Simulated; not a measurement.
Working through a comparison of enthalpies under pressure of two structures of TiH

Program: an electronic-structure code through its Python package.

The cells in order, each with its output:

```python
import warnings

import dft as az
import numpy as np
```

```python
def cscl(A, B, a):
    return (
        az.Lattice.cubic(a)
        .space_group(221)
        .atom(A, (0, 0, 0))
        .atom(B, (0.5, 0.5, 0.5))
    )
```

```python
def zincblende(first, second, a):
    return (
        az.Lattice.fcc(a)
        .space_group(216)
        .atom(first, (0, 0, 0))
        .atom(second, (0.25, 0.25, 0.25))
        .primitive()
    )
```

```python
def ground_state(name, crystal, pressure=0.0):
    calc = (
        crystal.calculation()
        .functional(az.Functional.PBE)
        .basis(500)
        .kpoints(spacing=0.14)
        .occupations("gaussian", width=0.1)
    )
    calc = calc.relax(force_tolerance=0.03, cell=True, pressure=pressure)
    return calc.run()
```

```python
def volume_per_atom(outcome):
    return abs(np.linalg.det(outcome.lattice.cell_ang)) / len(outcome.lattice.sites)
```

```python
warnings.simplefilter("ignore")
```

```python
phases = {}
phases["CsCl"] = cscl("Ti", "H", 2.57)
phases["zincblende"] = zincblende("Ti", "H", 4.47)
```

```python
pressures = [0, 10, 20, 30]
enthalpy, volume = {name: [] for name in phases}, {name: [] for name in phases}
for p in pressures:
    for name, crystal in phases.items():
        o = ground_state(name, crystal, pressure=p)
        volume[name].append(volume_per_atom(o))
        enthalpy[name].append(o.report["energy_sigma0_ev"] / len(o.lattice.sites) + p * volume[name][-1] / 160.21766)
gap = np.array(enthalpy["zincblende"]) - np.array(enthalpy["CsCl"])
rows = [(p, va, vb, 1000 * d) for p, va, vb, d in zip(pressures, volume["CsCl"], volume["zincblende"], gap)]
print("   P (GPa)  V CsCl (A^3/atom)  V zincblende (A^3/atom)  H(zincblende) - H(CsCl) (meV/atom)")
for row in rows:
    print(f"{row[0]:10d}  {row[1]:17.3f}  {row[2]:23.3f}  {row[3]:+34.1f}")
crossings = [p0 - g0 * (p1 - p0) / (g1 - g0) for p0, p1, g0, g1 in zip(pressures, pressures[1:], gap, gap[1:]) if g0 * g1 < 0]
print("crossing near", [round(float(p), 1) for p in crossings], "GPa") if crossings else print("no crossing in this range")
```

       P (GPa)  V CsCl (A^3/atom)  V zincblende (A^3/atom)  H(zincblende) - H(CsCl) (meV/atom)
             0              9.433                   10.202                              -497.8
            10              8.736                    9.520                              -449.3
            20              8.219                    9.006                              -400.2
            30              7.813                    8.597                              -351.2
    no crossing in this range

Caveats:
- At a fixed pressure a relaxation lowers the enthalpy F + PV, while F alone can rise.
- Only these two structures are compared, at zero temperature and with their symmetry kept; either may be hypothetical, and another phase may be lower than both. Differences under about 40 meV an atom lie within the error of mesh and functional.
- The cells are prototypes set up for this calculation and needn't exist.
- Timing: 3.1 min on 1 thread of Arm Neoverse V1, on a shared host, peak memory 0.51 GiB.
